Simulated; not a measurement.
# How far is this AlP from the hull?

The calculation used an electronic-structure code, DFT PBE, scalar-relativistic, plane waves, PAW. All cells share a 420 eV cutoff and Γ-centred k meshes spaced at most about 0.3 Å⁻¹ (about 0.25 or finer for metals, 2π included). No spin polarisation.

Energies over the elements count from the elements' standard structures at the same level, with no fitted energy shifts. The references include black phosphorus.

These are static total energies at zero pressure. The reference form of P is held partly by dispersion forces, which this level lacks.

The competitors are the elements and 1 reference phase of this chemical system (from databases or known types: AlP), relaxed at the same level; other known phases may be missing.

The candidate was reached from: a relaxed cell, shaken at random and relaxed again.

```
Al P
1.0
     3.60940    0.00000    0.00000
    -1.80470    3.12583    0.00000
     0.00000    0.00000    5.75644
Al P
2 2
Direct
  0.00000 0.00000 0.00000
  0.00000 0.00000 0.50000
  0.33333 0.66667 0.25000
  0.66667 0.33333 0.75000
```

Task: Is it stable, and against what?

Result: Not the lowest form: another structure of the same formula lies lower. Its formation energy is -0.384 eV/atom. The lowest competing phase at this composition is this:

| phase | space group | source | share of atoms | ΔE_f (eV/atom) |
| --- | --- | --- | --- | --- |
| AlP | F-43m (No. 216) | Materials Project | 1.0000 | -0.633 |

The candidate lies 0.25 eV/atom above this phase. The candidate matches no cell in the subsets of the Crystallography Open Database and the Materials Project at hand. A phase this far over the hull is unlikely to be made. It has the nickel arsenide type.
